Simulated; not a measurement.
Relaxed sheet of Mo2N (a trial structure of the M2X type):

```
CELL_PARAMETERS angstrom
2.77164 0.00000 0.00000
-1.38582 2.40031 0.00000
0.00000 0.00000 30.00000
ATOMIC_POSITIONS crystal
Mo 0.33333 0.66667 0.54702
Mo 0.66667 0.33333 0.45298
N 0.00000 0.00000 0.50000
```

These are results of an electronic-structure code, DFT PBE+D3(BJ), scalar-relativistic, plane waves, PAW, not measurements. Cutoff 420 eV; k points 18×18×1 on the computed 3-atom cell (Γ-centred); Gaussian smearing, width 0.10 eV; no spin polarisation. The sheet is isolated along c (Coulomb cut-off).

Atoms relax at each strain; stress is positive in compression. Unstrained: gap none (metal or semimetal), thickness 2.821 Å.

(1) How does it respond to biaxial strain of -4, -2, +2, +4, +7 %?

Spin polarisation was left out, and a magnetic state may lie lower.

Answers

(1)
```
strain (%)  ΔE (meV/cell)  σxx (N/m)  σyy (N/m) gap thickness (Å)
        -4          195.7      13.93      13.93  none (metal or semimetal)          2.968
        -2           42.2       5.69       5.69  none (metal or semimetal)          2.905
        +2           26.4      -2.57      -2.57  none (metal or semimetal)          2.703
        +4           90.7      -5.33      -5.33  none (metal or semimetal)          2.600
        +7          299.9     -10.12     -10.12  none (metal or semimetal)          2.485
```

Wall time of the runs with 3 atoms in the input, where recorded: PBE+D3(BJ) relaxation (5 runs), 21 to 32 s each on 2 threads of Arm Neoverse V1; PBE+D3(BJ) cell relaxation, 25 s on 2 threads of Arm Neoverse V2. This isn't a like-for-like benchmark. The hosts were shared, and the program was a development build.
